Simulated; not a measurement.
Theory: DFT PBE, scalar-relativistic, plane waves, PAW. All cells share a 420 eV cutoff and Γ-centred k meshes spaced about 0.3 Å⁻¹ or finer (0.25 for metals, 2π included). No spin polarisation in the final relaxations.

All energies are static (0 K, no zero-point motion). All come from trial cells, and lower structures may exist.

**Question.** Which of these relaxed structures of WS3 is the lowest in energy?
A.

```
W S
1.0
    10.28913    0.00000    0.00000
    -5.14456    8.91064    0.00000
     0.00000    0.00000    2.92513
W S
2 6
Direct
  0.33333 0.66667 0.75000
  0.66667 0.33333 0.25000
  0.22828 0.45657 0.25000
  0.54343 0.77172 0.25000
  0.22828 0.77172 0.25000
  0.77172 0.54343 0.75000
  0.45657 0.22828 0.75000
  0.77172 0.22828 0.75000
```

B.

```
W S
1.0
     2.33102   -4.61513    0.00000
     2.33102    4.61513    0.00000
     0.00000    0.00000    3.32834
W S
1 3
Direct
  0.50000 0.50000 0.00000
  0.69190 0.30810 0.50000
  0.30810 0.69190 0.50000
  0.00000 0.00000 0.00000
```

**Answer.** A. It has space group P6_3/mmc (No. 194); the next, B, with space group Cmmm (No. 65), lies 172 meV/atom higher. Counting S atoms around W (those within 1.25 times the shortest such distance or 1.15 times the sum of covalent radii), the lowest and the next both have W 6.

No dispersion correction is applied, so the spacing and binding between layers, chains or molecules are poorly described (P6_3/mmc), and this can change margins and order among such cells. These runs have no spin–orbit coupling, which can matter for W. With atoms moved at random, P6_3/mmc (by 8 meV/atom) fell into a lower structure. Without a clear test, and held by symmetry: Cmmm. Some structure types and database cells were kept out of the candidates from the start, so a known form may be missing.

Time and hardware: 4 of the runs behind this (inputs of 4 to 8 atoms; 1 unconverged or failed) lasted 12 to 74 s of wall time each, on one thread of Arm Neoverse V1. Launch command: `dft run input.yaml --threads 1 --pin off --max-ram 2560MiB --backend cpu --events-out ev --progress --plain --runs-dir out`. The hosts were shared, so the times are rough. The program was a development build.
